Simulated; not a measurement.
Computed with DFT PBE, scalar-relativistic, plane waves, PAW. All cells share a 420 eV cutoff and Γ-centred k meshes spaced at most about 0.3 Å⁻¹ (2π included). No spin polarisation.

Temperature and zero-point effects are left out.

Two forms of In2Ge2O3 were relaxed alike.

A.

Space group P321 (No. 150). a = 5.226 Å, b = 5.226 Å, c = 7.875 Å, α = 90.00°, β = 90.00°, γ = 120.00°
| atom | site | symmetry | x | y | z |
| --- | --- | --- | --- | --- | --- |
| In | 2c | 3.. | 0.0000 | 0.0000 | 0.2674 |
| Ge | 2d | 3.. | 0.3333 | 0.6667 | 0.6131 |
| O | 3f | .2. | 0.6544 | 0.0000 | 0.5000 |

B.

Space group I2_13 (No. 199). a = 8.670 Å, b = 8.670 Å, c = 8.670 Å, α = 90.00°, β = 90.00°, γ = 90.00°
```
atom  site  symmetry       x       y       z
  In    8a       .3.  0.5192  0.9808  0.0192
  Ge    8a       .3.  0.1869  0.1869  0.1869
   O   12b       2..  0.2500  0.0818  0.0000
```

**Question.** Which form is favoured at zero pressure, and by what margin per atom?

**Answer.** B is lower, by 29 meV/atom. A has space group P321 (No. 150), 26.6 Å³/atom and a gap of 1.44 eV on its mesh; B has space group I2_13 (No. 199), 23.3 Å³/atom and a gap of 1.03 eV. Counting O atoms around Ge and In (those within 1.25 times the shortest such distance or 1.15 times the sum of covalent radii, 1.27 where that leaves under three; the shortest distance is added where it exceeds 1.18 times the sum of covalent radii), A has In 3 from 2.6 Å, Ge 3 and B has In 3 from 2.5 Å, Ge 3. Both come from invented guesses.

No dispersion correction is applied, so the spacing and binding between layers, chains or molecules are poorly described (P321), and this can change margins and order among such cells. Kohn–Sham gaps at this level usually fall short of measured ones. Cells relaxed within their symmetry can be saddle points.
